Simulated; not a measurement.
The cell below belongs to a search over invented structures; it isn't taken from experiment.

Input and command of a plane-wave DFT calculation:

```yaml
crystal:
  lattice:
    - [3.73630654, 0.0, 0.0]
    - [-1.86815327, 3.23573638, 0.0]
    - [0.0, 0.0, 7.39591245]
  atoms:
    - { symbol: Li, position: [0.33333333, 0.66666667, 0.66143461] }
    - { symbol: Ta, position: [0.0, 0.0, 0.2447583] }
    - { symbol: Te, position: [0.33333333, 0.66666667, 0.0] }
    - { symbol: Te, position: [0.66666667, 0.33333333, 0.4895166] }
basis:
  ecutwfc: 420
kpoints:
  mp_grid: { grid: [6, 6, 4] }
hamiltonian:
  xc: pbe
scf:
  occupations: { method: gaussian, width: 0.1 }
  lower_state_search: "off"
output:
  forces: true
  stress: true
  eigenvalues: true
relax:
  adjacent_minimum: "off"
  f_tol: 0.04
  max_steps: 70
  cell: { stress_tol: 0.4 }
```

```bash
dft run input.yaml --threads 1 --pin off --max-ram 2560MiB --backend cpu --events-out ev --progress --plain --runs-dir out
```

Processor: Arm Neoverse N1, 1 thread, on a host shared with other jobs.

How long does it run, and how much memory does it take?

About 88 s, peak memory 0.37 GiB. It solves 29 bands at 24 k points (after reduction by symmetry) with about 1983 plane waves (on the last cell), in 43 SCF iterations over 7 ionic steps.
